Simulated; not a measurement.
C, omega (AlB2-type): geometry optimisation

Computed with DFT, RPBE, plane waves (420 eV) with PAW, scalar-relativistic. (PAW data from PBE, frozen cores regenerated.)

k-point mesh 11×11×15, Fermi-Dirac smearing 0.1 eV, no spin polarisation. Cell and atoms relax.

Starting structure:

```
C
1.0
     3.34383    0.00000    0.00000
    -1.67191    2.89584    0.00000
     0.00000    0.00000    2.04977
C
3
Cartesian
  0.0000 0.0000 0.0000
  0.0000 1.9306 1.0249
  1.6719 0.9653 1.0249
```

The pressure at the start is 3.5 GPa. By how much does the volume change?

From 6.62 to 20.20 Å³ per atom, 205.4 %. The final cell has a = 7.370 Å, c = 1.289 Å (c/a = 0.175).

The cell has left the omega (AlB2-type) structure type; it ends in P6/mmm.

How much energy does the relaxation gain?

3361.0 meV per atom.

Run time: the RPBE relaxation behind this (3 atoms in its input) took 30 s of wall time on 2 threads of AMD EPYC 9R45 (Zen 5). The host was shared, so the time is rough. The program was a development build.
